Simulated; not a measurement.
Level of theory: DFT PBE, scalar-relativistic, plane waves, PAW. All cells share a 420 eV cutoff and Γ-centred k meshes spaced at most about 0.3 Å⁻¹ (2π included). No spin polarisation.

These are static total energies at zero pressure.

Two forms of AlB2P3 were relaxed alike.

1.

```cif
data_structure
_symmetry_space_group_name_H-M 'I-4m2'
_symmetry_Int_Tables_number 119
_cell_length_a 3.3945
_cell_length_b 3.3945
_cell_length_c 15.0865
_cell_angle_alpha 90.000
_cell_angle_beta 90.000
_cell_angle_gamma 90.000
_cell_volume 173.83
loop_
_atom_site_label
_atom_site_type_symbol
_atom_site_symmetry_multiplicity
_atom_site_Wyckoff_symbol
_atom_site_fract_x
_atom_site_fract_y
_atom_site_fract_z
_atom_site_occupancy
Al1 Al 2 b 0.50000 0.50000 0.00000 1
B1 B 4 e 0.50000 0.50000 0.32360 1
P1 P 4 f 0.50000 0.00000 0.39623 1
P2 P 2 c 0.00000 0.50000 0.25000 1
```

2.

```cif
data_structure
_symmetry_space_group_name_H-M 'P31m'
_symmetry_Int_Tables_number 157
_cell_length_a 5.9485
_cell_length_b 5.9485
_cell_length_c 5.7285
_cell_angle_alpha 90.000
_cell_angle_beta 90.000
_cell_angle_gamma 120.000
_cell_volume 175.55
loop_
_atom_site_label
_atom_site_type_symbol
_atom_site_symmetry_multiplicity
_atom_site_Wyckoff_symbol
_atom_site_fract_x
_atom_site_fract_y
_atom_site_fract_z
_atom_site_occupancy
Al1 Al 2 b 0.66667 0.33333 0.00407 1
B1 B 1 a 0.00000 0.00000 0.99419 1
B2 B 3 c 0.32220 0.00000 0.50309 1
P1 P 1 a 0.00000 0.00000 0.36080 1
P2 P 2 b 0.66667 0.33333 0.41085 1
P3 P 3 c 0.29515 0.00000 0.85196 1
```

Task: Which is lower in energy, and by how much?

Result: Cell 1 is lower, by 32 meV/atom. Cell 1 has Al and B ordered on zinc blende sites, space group I-4m2 (No. 119), 14.5 Å³/atom and a gap of 0.63 eV on its mesh; cell 2 has Al and B ordered on wurtzite sites, space group P31m (No. 157), 14.6 Å³/atom and a gap of 0.96 eV. Counting P atoms around Al and B (those within 1.25 times the shortest such distance or 1.15 times the sum of covalent radii, 1.27 where that leaves under three), cell 1 and cell 2 both have Al 4, B 4. Both come from invented guesses. Shaken at random and relaxed again, cell 2 came back.

Kohn–Sham gaps at this level usually fall short of measured ones. Cells without such a test can be saddle points.
